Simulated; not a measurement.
Which arrangement of a defect in zincblende AlN is lowest?

Calculated with an electronic-structure code (density functional theory, PAW, plane waves); no spin–orbit coupling unless a column names it. Supercell Al31N31, charge 0, a = 8.755 Å, b = 8.755 Å, c = 8.755 Å, α = 90.00°, β = 90.00°, γ = 90.00°, the single k point (¼, ¼, ¼) without its symmetry partners. All starts hold the same atoms, so total energies compare directly. Each was relaxed with PBEsol in a fixed cell; other functionals are single points on PBEsol atoms.

Starts (places in fractions of the cell):
- start 1: an Al vacancy and a N vacancy, 3.63 Å apart on the ideal sites at (0.500, 0.500, 0.500; 0.125, 0.625, 0.625)
- start 2: an Al vacancy and a N vacancy, 5.69 Å apart on the ideal sites at (0.500, 0.500, 0.500; 0.125, 0.125, 0.125)
- start 3: an Al vacancy and a N vacancy, 1.90 Å apart on the ideal sites at (0.500, 0.500, 0.500; 0.625, 0.625, 0.625)
- start 4: an Al vacancy and a N vacancy, 4.77 Å apart on the ideal sites at (0.500, 0.500, 0.500; 0.125, 0.125, 0.625)

Question: Which start is likely to end lowest, and by about how much?

Answer: PBEsol: start 3, by 1.67 eV over the next; r²SCAN: start 3, by 1.79 eV over the next.

```tsv
start	PBEsol energy above the lowest (eV)	r²SCAN energy above the lowest (eV)	moment (μB; PBEsol, r²SCAN)	nearest atoms at the end (Å)
start 1	2.04	2.05	2.0; 2.0	N 2.07, N 2.07, N 2.08, N 2.12
start 2	2.07	2.09	2.0; 2.0	N 2.07, N 2.10, N 2.11, N 2.11
start 3	0.00	0.00	0 (no spin)	N 2.04, N 2.05, N 2.05, Al 3.03
start 4	1.67	1.79	0 (no spin)	N 2.03, N 2.03, N 2.05, N 2.38
```

The functionals agree on the lowest. By r²SCAN the Boltzmann weight of the second against the lowest is about 1e-09 at 1000 K, before site counts and vibrations. By r²SCAN, against the pair started farthest apart (start 2), the nearest (start 3) lies 2.09 eV lower; the far pair isn't yet free of its partner and images. Start 3, start 4 ran without spin and the others with it, so the order mixes two treatments. In start 1, start 2 a level is partly filled, and a lower state may exist.

Nearest atoms count from the first placed atom, else from the first vacant site. Each end is a point of small forces, not tested as a minimum, and a lower structure may exist that no start reached.

Wall-clock times with 62 atoms in the input: r2SCAN single point (4 runs), 20 to 76 s each; PBEsol relaxation (4 runs), 40 to 68 s each. They ran on 7 threads of Arm Neoverse V2. Launch command: `dft run in.yaml --threads 7 --pin off --max-ram 13300MiB --runs-dir r --events-out ev --progress --plain`. Each time covers all that its run computed. The hosts were shared, so the times are rough. The program was a development build.
